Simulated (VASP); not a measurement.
Runs of VASP 6.6.1 on RuCl2. Symmetry: C2/m, No. 12, monoclinic system. The conventional cell has a = 6.271 Å, b = 3.844 Å, c = 4.422 Å, α = 90.00°, β = 90.04°, γ = 90.00°. Ru (site symmetry 2/m) has 6 Cl at 2.34 to 2.59 Å as nearest neighbours. Around Cl (site symmetry m) lie 3 Ru at 2.34 to 2.59 Å. The cell comes from a database or a generator and needn't be the stable form of this composition.

| level | spin | U | fixed moment (μB) | gap on the mesh (eV) | pressure (GPa) | moment (μB) | largest force (eV/Å) |
| --- | --- | --- | --- | --- | --- | --- | --- |
| r2SCAN+U | collinear, ferromagnetic start | Ru d U = 3 eV | - | (b) | 3.6 | 0.00 | 2.38 |
| r2SCAN | collinear, ferromagnetic start | - | - | 0.96 | -0.8 | 0.00 | 2.55 |
| r2SCAN | collinear, ferromagnetic start | - | 1 | - | (a) | 1.00 | 2.14 |
| r2SCAN | collinear, random start | - | - | 0.96 | -0.8 | 0.00 | 2.55 |

Alike in all rows: task single point; potentials or basis VASP PAW PBE potentials, release 64 (Ru_pv, Cl); cell as given; k mesh 6 × 6 × 4; cutoff (eV) 520; smearing gaussian 0.05 eV.

Task: Estimate the missing entries.

Result: (a) 2.4; (b) 2.25.

Caveats: the PAW data sets were made with another functional, which shifts forces and pressure a little; the total moment is fixed, so each spin has its own Fermi level (some runs).

A k mesh can miss the band edges, and the runs leave out spin-orbit coupling on Ru.

Wall time of the runs with 3 atoms in the input: r2SCAN single point (3 runs), 4.3 to 5.5 min each; r2SCAN+U single point, 10 min. They ran on one MPI rank of Intel Xeon Platinum 8375C (Ice Lake). Launch command: `mpirun -np 1 vasp_std > vasp.out`. The times give a sense of scale, and aren't a controlled comparison. The hosts were shared, so the times are rough.
